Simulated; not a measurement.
## Formation energy and levels of the antisite Al_N in AlN (P6_3mc)

Wanted: the transition levels of a antisite in AlN (P6_3mc), from a cell of 72 host atoms with 1 N taken out and 1 Al put in.

Method: place-levels on r2SCAN runs: charge-transition levels and formation energies with image-charge correction and potential alignment at the atomic sites; PAW set soft_1.

### 1. Starting point

The cell holds 72 atoms: 37 Al and 35 N. Cell: a = 9.320 Å, b = 9.320 Å, c = 9.956 Å, α = 90.0°, β = 90.0°, γ = 120.0°. It derives from AlN (space group P6_3mc). Nearest the centre at fractional (0.556, 0.444, 0.440): Al35 at 0.00 Å, Al26 at 1.89 Å, Al58 at 1.89 Å, Al34 at 1.89 Å, Al33 at 1.90 Å, N28 at 3.07 Å, N32 at 3.07 Å, N60 at 3.07 Å.

As a file:

```xyz
72
Lattice="9.3196 0.0000 0.0000 -4.6598 8.0710 0.0000 0.0000 0.0000 9.9565" Properties=species:S:1:pos:R:3 pbc="T T T"
Al    1.5533    0.8968    2.4852
Al    0.0000    1.7936    4.9743
N     1.5533    0.8968    4.3848
N     0.0000    1.7936    1.8957
Al    1.5533    0.8968    7.4634
Al    0.0000    1.7936    9.9525
N     1.5533    0.8968    9.3631
N     0.0000    1.7936    6.8739
Al    0.0000    3.5871    2.4852
Al   -1.5533    4.4839    4.9743
N     0.0000    3.5871    4.3848
N    -1.5533    4.4839    1.8957
Al    0.0000    3.5871    7.4634
Al   -1.5533    4.4839    9.9525
N     0.0000    3.5871    9.3631
N    -1.5533    4.4839    6.8739
Al   -1.5533    6.2774    2.4852
Al   -3.1065    7.1742    4.9743
N    -1.5533    6.2774    4.3848
N    -3.1065    7.1742    1.8957
Al   -1.5533    6.2774    7.4634
Al   -3.1065    7.1742    9.9525
N    -1.5533    6.2774    9.3631
N    -3.1065    7.1742    6.8739
Al    4.6598    0.8968    2.4852
Al    3.1065    1.7936    4.9743
N     4.6598    0.8968    4.3848
N     3.1065    1.7936    1.8957
Al    4.6598    0.8968    7.4634
Al    3.1065    1.7936    9.9525
N     4.6598    0.8968    9.3631
N     3.1065    1.7936    6.8739
Al    3.1065    3.5871    2.4852
Al    1.5533    4.4839    4.9743
Al    3.1065    3.5871    4.3848
N     1.5533    4.4839    1.8957
Al    3.1065    3.5871    7.4634
Al    1.5533    4.4839    9.9525
N     3.1065    3.5871    9.3631
N     1.5533    4.4839    6.8739
Al    1.5533    6.2774    2.4852
Al    0.0000    7.1742    4.9743
N     1.5533    6.2774    4.3848
N     0.0000    7.1742    1.8957
Al    1.5533    6.2774    7.4634
Al    0.0000    7.1742    9.9525
N     1.5533    6.2774    9.3631
N     0.0000    7.1742    6.8739
Al    7.7663    0.8968    2.4852
Al    6.2130    1.7936    4.9743
N     7.7663    0.8968    4.3848
N     6.2130    1.7936    1.8957
Al    7.7663    0.8968    7.4634
Al    6.2130    1.7936    9.9525
N     7.7663    0.8968    9.3631
N     6.2130    1.7936    6.8739
Al    6.2130    3.5871    2.4852
Al    4.6598    4.4839    4.9743
N     6.2130    3.5871    4.3848
N     4.6598    4.4839    1.8957
Al    6.2130    3.5871    7.4634
Al    4.6598    4.4839    9.9525
N     6.2130    3.5871    9.3631
N     4.6598    4.4839    6.8739
Al    4.6598    6.2774    2.4852
Al    3.1065    7.1742    4.9743
N     4.6598    6.2774    4.3848
N     3.1065    7.1742    1.8957
Al    4.6598    6.2774    7.4634
Al    3.1065    7.1742    9.9525
N     4.6598    6.2774    9.3631
N     3.1065    7.1742    6.8739
```

The host's dielectric constants go in as inputs: (4.49, 4.49, 4.72) for the electrons alone, (8.15, 8.15, 9.65) with the ions, computed on the host (DFPT, PBEsol, on the r2SCAN cell), and a cell off the functional's own equilibrium shifts the ionic part.

The cell's shortest repeat is 9.3 Å.

### 2. What was run first

A transition level is the Fermi level at which two charge states cost the same, so each charge needs its own total energy, at its own relaxed structure.

Each atom starts 0.05 Å or so off its site in a random direction: a symmetric start keeps its symmetry, and would miss off-centre moves and Jahn–Teller distortions. Forces are taken at one point at (¼, ¼, ¼). The cell holds 2 electrons more than the neutral one, with a uniform background that keeps it neutral on the whole.

The sampling was tested on the host first: at the k-points planned (1x1x1 shifted 0.25 0.25 0.25) its energy lies -0.014 eV an atom from the dense-mesh value, under the bound of 0.02 eV set for this test; that bounds the host's error, not the defect's.

One state's input; the others differ in charge, spin, start and seed, and in occupations where the table says so.

File qm2.relax/input.yaml:

```yaml
crystal:
  lattice:
    - [3.10652185, 3.0e-08, 0.0]
    - [-1.55326095, 2.69032682, 0.0]
    - [0.0, 0.0, 4.97823886]
  atoms:
    - { symbol: Al, position: [0.66666667, 0.33333333, 0.49920333] }
    - { symbol: Al, position: [0.33333333, 0.66666667, 0.99920333] }
    - { symbol: "N", position: [0.66666667, 0.33333333, 0.88079667] }
    - { symbol: "N", position: [0.33333333, 0.66666667, 0.38079667] }
  supercell: [3, 3, 2]
  defects: [{ substitution: { at: 34, symbol: Al } }]
total_charge: -2
basis:
  ecutwfc: 500
  xc_grid: 2
hamiltonian:
  xc: r2scan
  pseudopotentials: { kind: paw, paw: { folder: soft_1 } }
kpoints:
  mp_grid: { grid: [1, 1, 1], shift: [0.25, 0.25, 0.25] }
scf:
  occupations: { method: fixed }
  max_iter: 80
output:
  forces: true
  charged_corrections: { epsilon: [4.49, 4.49, 4.72], static_epsilon: [8.15, 8.15, 9.65] }
relax:
  f_tol: 0.02
  max_steps: 80
  random_displacement: { amplitude: 0.05, seed: 268 }
checkpoint:
  write: "../qm2.relax.run"
  compress: false
  write_wavefunctions: true
  write_every: 100000
```

Started as:

```console
$ dft run input.yaml --threads 4 --pin off --max-ram 7536MiB --backend cpu --events-out ev --progress --plain --runs-dir out
```

Defect states can disperse in a cell of this size, so the energy is taken again at a 2×2×2 shifted mesh, on the relaxed structure.

The run of this state that the levels use, under r2SCAN:

File qm2.point/input.yaml:

```yaml
crystal:
  checkpoint: "../qm2.relax.run"
  host: checkpoint
total_charge: -2
basis:
  ecutwfc: 500
  xc_grid: 2
hamiltonian:
  xc: r2scan
  pseudopotentials: { kind: paw, paw: { folder: soft_1 } }
kpoints:
  mp_grid: { grid: [2, 2, 2], shift: [0.5, 0.5, 0.5] }
scf:
  occupations: { method: fermi_dirac, width: 0.01 }
  max_iter: 80
output:
  forces: true
  eigenvalues: true
  charged_corrections:
    epsilon: [4.49, 4.49, 4.72]
    static_epsilon: [8.15, 8.15, 9.65]
    defect_position: [0.555556, 0.444444, 0.440398]
  eigenstates: { localisation: true }
  populations: true
checkpoint:
  read: "../qm2.relax.run"
  write: "../qm2.point.run"
  compress: false
  write_wavefunctions: false
  write_every: 100000
```

Relaxations under r2SCAN at one point at (¼, ¼, ¼); times on 4 threads of Arm Neoverse V1, shared host:

```csv
charge,moment (μB),occupations,outcome,steps,largest displacement against the far atoms (Å),time
−2,0,fixed,converged,16,0.84,3 min
−1,1,fixed,converged,10,0.55,5.5 min
0,0,fixed,not converged,-,-,71 s
0,0,fermi-dirac,converged,35,0.86,6.8 min
+1,1,fixed,converged,9,0.87,4.8 min
+2,0,fixed,converged,22,1.02,4.2 min
0,2,fixed,converged,16,0.65,7.6 min
```

Single points under r2SCAN at a 2×2×2 shifted mesh; times on 4 threads of Arm Neoverse V1, shared host:

```csv
charge,moment (μB),occupations,outcome,time
−2,0,fermi-dirac,converged,75 s
−1,1,fermi-dirac,converged,3.2 min
0,0,fermi-dirac,converged,77 s
+1,1,fermi-dirac,converged,3 min
+2,0,fermi-dirac,converged,76 s
0,2,fermi-dirac,converged,3.1 min
```

Distances (Å) from Al35 to the nearest atoms after relaxation with r2SCAN:

```csv
charge,moment (μB),1.,2.,3.,4.,5.,6.
−2,0,Al 2.24,Al 2.24,Al 2.24,Al 2.34,Al 2.51,N 3.08
−1,1,Al 2.23,Al 2.24,Al 2.26,Al 2.27,Al 3.03,N 3.12
0,0,Al 2.26,Al 2.28,Al 2.33,Al 2.33,N 2.38,N 3.00
0,2,Al 2.28,Al 2.30,Al 2.30,Al 2.31,N 3.06,N 3.06
+1,1,Al 2.35,Al 2.35,Al 2.35,Al 2.36,N 2.90,N 2.90
+2,0,N 2.03,N 2.18,Al 2.25,Al 2.41,Al 2.45,Al 2.67
```

### 3. Levels against the band edges, r2SCAN

A charged cell interacts with its images and the background, and its potential has another zero than the host's. place-levels removes the first by a point-charge model, screened by the static dielectric constant since the ions have relaxed around the charge, and the second by comparing potentials at atoms far from the defect.

The host is a run of the defect-free crystal in the same cutoffs, grids and k-points, so that basis and sampling errors cancel in part in the differences. The host is run in a cell of 8 atoms on a matching mesh. Its band edges are searched through the zone by a band path, so the gap is smaller than, or equal to, that on the mesh. Chemical potentials are energies per atom of N (N2 molecule) and Al (fcc), run with the same functional and cutoff.

File levels.point.yaml:

```yaml
host:
  run: host.point.run
states: [qm2.point.run, qm1_M1.point.run, q0.point.run, qp1_M1.point.run, qp2.point.run, q0_M2.point.run]
geometry_from:
  qm2.point.run: qm2.relax.run
  qm1_M1.point.run: qm1_M1.relax.run
  q0.point.run: q0.relax_smeared.run
  qp1_M1.point.run: qp1_M1.relax.run
  qp2.point.run: qp2.relax.run
  q0_M2.point.run: q0_M2.relax.run
  host.point.run: host.relax.run
chemical_potentials:
  "N":
    energy: -384.814403
    dataset: "<sha256 of the dataset>"
  Al:
    energy: -540.418346
    dataset: <sha256 of the dataset>
epsilon: [4.49, 4.49, 4.72]
static_epsilon: [8.15, 8.15, 9.65]
vertical:
  - { from: qm2.point.run, to: qm2.point_neutral.run }
  - { from: qm1_M1.point.run, to: qm1_M1.point_neutral.run }
  - { from: qp1_M1.point.run, to: qp1_M1.point_neutral.run }
  - { from: qp2.point.run, to: qp2.point_neutral.run }
```

Started as:

```console
$ dft place-levels levels.point.yaml -- --threads 4 --pin off --max-ram 7536MiB
```

Numbers of over 12 decimals in the logs are rounded to 6 here.

Log:

```text
[... repeated set-up lines and file paths are left out, and long positions are rounded to six places ...]
(+2/+1) 2.313 eV above the valence edge, 2.565 eV under the conduction edge
(+1/0) 2.815 eV above the valence edge, 2.062 eV under the conduction edge
(0/-1) 3.639 eV above the valence edge, 1.239 eV under the conduction edge
(-1/-2) 3.988 eV above the valence edge, 0.890 eV under the conduction edge
formation energy of charge +2: +7.287 eV with the Fermi level at the valence edge
formation energy of charge +1: +9.599 eV with the Fermi level at the valence edge
formation energy of charge 0: +12.415 eV with the Fermi level at the valence edge
formation energy of charge -1: +16.053 eV with the Fermi level at the valence edge
formation energy of charge -2: +20.041 eV with the Fermi level at the valence edge
vertical -2 to 0: no energy, since no alignment is typed
  the change from vertical[0].from (qm2.point.run) to vertical[0].to (qm2.point_neutral.run): by its potential at epsilon [4.49, 4.49, 4.72] it stands at 0.545 0.456 0.457, with an rms radius of about 2.0 Å (1.2 1.2 0.9 Å across the planes of the cell's [...]
vertical -1 to 0: no energy, since no alignment is typed
  the change from vertical[1].from (qm1_M1.point.run) to vertical[1].to (qm1_M1.point_neutral.run): by its potential at epsilon [4.49, 4.49, 4.72] it stands at 0.546 0.454 0.458, with an rms radius of about 1.9 Å (1.3 1.3 0.3 Å across the planes of the cell's [...]
vertical +1 to 0: no energy, since no alignment is typed
  the change from vertical[2].from (qp1_M1.point.run) to vertical[2].to (qp1_M1.point_neutral.run): by its potential at epsilon [4.49, 4.49, 4.72] it stands at 0.541 0.458 0.403, with an rms radius of about 1.9 Å (0.8 0.8 1.5 Å across the planes of the cell's [...]
vertical +2 to 0: no energy, since no alignment is typed
  the change from vertical[3].from (qp2.point.run) to vertical[3].to (qp2.point_neutral.run): by its potential at epsilon [4.49, 4.49, 4.72] it stands at 0.536 0.432 0.401, with an rms radius of about 2.4 Å (1.2 1.2 1.7 Å across the planes of the cell's [...]
  edges by r2scan, gap 4.878 eV; the host is sampled to repeats of 18.64 Å
  the defect's cells are sampled to repeats of 18.64 Å, like sampling
  charge +2: -33587.6655 eV with its correction of +1.078 eV, at epsilon [8.15, 8.15, 9.65], aligned at sites: +0.0136 eV, mean over 33 atomic sites at or beyond 4.66 Å from the host's site at [0.5554, 0.4446, 0.4403] by the defect at [0.5556, 0.4444, [...]
  charge +1: -33578.4346 eV with its correction of +0.333 eV, at epsilon [8.15, 8.15, 9.65], aligned at sites: +0.0703 eV, mean over 33 atomic sites at or beyond 4.66 Å from the host's site at [0.5554, 0.4446, 0.4403] by the defect at [0.5556, 0.4444, [...]
  charge 0: +0.000 eV for its dipole among its images, +0.072 omitted
  charge -1: -33558.1443 eV with its correction of +0.123 eV, at epsilon [8.15, 8.15, 9.65], aligned at sites: +0.1396 eV, mean over 33 atomic sites at or beyond 4.66 Å from the host's site at [0.5554, 0.4446, 0.4403] by the defect at [0.5556, 0.4444, [...]
  charge -2: -33547.2385 eV with its correction of +0.717 eV, at epsilon [8.15, 8.15, 9.65], aligned at sites: +0.1671 eV, mean over 33 atomic sites at or beyond 4.66 Å from the host's site at [0.5554, 0.4446, 0.4403] by the defect at [0.5556, 0.4444, [...]
  charge 0: states[2] (q0.point.run) stands 0.490 eV higher, with a moment of 0.00 μB against 2.00
  of states[4] (qp2.point.run): it parts from the run that its charge is read beside by 2 carriers, of which the mean alone is read, by its potential at epsilon [4.49, 4.49, 4.72], taken for that of held ions (one typed too small widens it): that is narrow, [...]
  of states[3] (qp1_M1.point.run): its displacements don't fall off away from the defect: farther atoms stand 0.039 Å off the host's places. [...]
  of states[5] (q0_M2.point.run): the far atoms show a dipole or second moment of the defect's charge, for which the correction takes or leaves out 0.072 eV: further moments aren't read, and the relaxed atoms' own pattern can pass for one, so compare a larger [...]
  of states[1] (qm1_M1.point.run): its displacements don't fall off away from the defect: farther atoms stand 0.045 Å off the host's places. [...]
  of states[0] (qm2.point.run): it parts from the run that its charge is read beside by 2 carriers, of which the mean alone is read, by its potential at epsilon [4.49, 4.49, 4.72], taken for that of held ions (one typed too small widens it): that is narrow, [...]
  of states[2] (q0.point.run): its displacements don't fall off away from the defect: farther atoms stand 0.063 Å off the host's places. [...]
  of vertical[0].from (qm2.point.run): its displacements don't fall off away from the defect: farther atoms stand 0.043 Å off the host's places. [...]
  vertical[0].to (qm2.point_neutral.run): levels filled in part (TS 0.014 eV): its energy is of no whole electron's
  of vertical[0].to (qm2.point_neutral.run): its displacements don't fall off away from the defect: farther atoms stand 0.043 Å off the host's places. [...]
  of vertical[1].from (qm1_M1.point.run): its displacements don't fall off away from the defect: farther atoms stand 0.045 Å off the host's places. [...]
  vertical[1].to (qm1_M1.point_neutral.run): levels filled in part (TS 0.018 eV): its energy is of no whole electron's
  of vertical[1].to (qm1_M1.point_neutral.run): its displacements don't fall off away from the defect: farther atoms stand 0.045 Å off the host's places. [...]
  of vertical[2].from (qp1_M1.point.run): its displacements don't fall off away from the defect: farther atoms stand 0.039 Å off the host's places. [...]
  vertical[2].to (qp1_M1.point_neutral.run): levels filled in part (TS 0.020 eV): its energy is of no whole electron's
  of vertical[2].to (qp1_M1.point_neutral.run): its displacements don't fall off away from the defect: farther atoms stand 0.039 Å off the host's places. [...]
  of vertical[3].from (qp2.point.run): its displacements don't fall off away from the defect: farther atoms stand 0.058 Å off the host's places. [...]
  vertical[3].to (qp2.point_neutral.run): levels filled in part (TS 0.002 eV): its energy is of no whole electron's
  of vertical[3].to (qp2.point_neutral.run): its displacements don't fall off away from the defect: farther atoms stand 0.058 Å off the host's places. [...]
```

Run time: 0.63 s. Hardware: 4 threads of Arm Neoverse V1, shared host.

(Continued in part 2 of 2.)

[Logs are printed without paths, hosts, clocks, repeated set-up lines and the standing remarks that a program may print on its own settings, such as how far it seeks lower states.]

[Hosts, paths, dates, database ids (printed as entryN), source tags and the programs' standing remarks are cut or masked in the printed files.]

[Where a table of states has a column of steps, it counts the stored structures, which are thinned; the runs took as many ionic steps or more.]

[A defect's name tells the site on which it was built; relaxed atoms can leave that site.]

[For some hosts the program warned that the k-mesh of the response run may be too coarse for force constants and the static dielectric constant; such warnings are not shown here.]
